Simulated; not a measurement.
Method: r2SCAN, collinear spin; PAW, plane waves to 500 eV, 6×6×6 Γ-centred mesh, fermi-dirac occupations (width 0.1 eV), atoms fixed.

Computed maps in the lattice plane spanned by b (left to right, 4.15 Å, 13 points from zero) and c (bottom to top, 4.15 Å, 13 points from zero), 90° apart, at height 0.000 along a. The fields are smooth PAW ones with compensation charges, not the true ones near nuclei.

Valence density. Digits on a logarithmic scale: 0 up to 0.03 e/Å³, each further digit a factor of 1.6, 9 from 1.3 e/Å³ up:
```
9996799997699
9964579975469
6643345543346
7753222222357
9974200002479
9995200002599
9995200002599
9974200002479
7753222222357
6643345543346
9964579975469
9996799997699
9996799997699
```

Spin density. Ten even steps from '0' (0.00 e/Å³) to '9' (9.66 e/Å³):
```
4200000000002
1000000000000
0000000000000
0000000000000
0000000000000
0000000000000
0000000000000
0000000000000
0000000000000
0000000000000
1000000000000
4200000000002
9510000000015
```

The cell is RbFeF$_{3}$. Which atoms lie within 0.2 Å of this plane, and where (fractions of b and c)?

Fe at (0.00, 0.00), F at (0.50, 0.00), F at (0.00, 0.50). The whole cell:
```
Fe F Rb
1.0
     4.14909    0.00000    0.00000
     0.00000    4.14909    0.00000
     0.00000    0.00000    4.14909
Fe F Rb
1 3 1
Direct
  0.00000 0.00000 0.00000
  0.50000 0.00000 0.00000
  0.00000 0.50000 0.00000
  0.00000 0.00000 0.50000
  0.50000 0.50000 0.50000
```

Magnetic state (reached from a saved solution, and it need not be the lowest): Fe1 up.

Origin: a known structure type with other elements, at an estimated volume, so it need not be a known compound.

The run behind this (5 atoms in its input) needed 3.9 min on one thread (processor not recorded). The program was a development build.
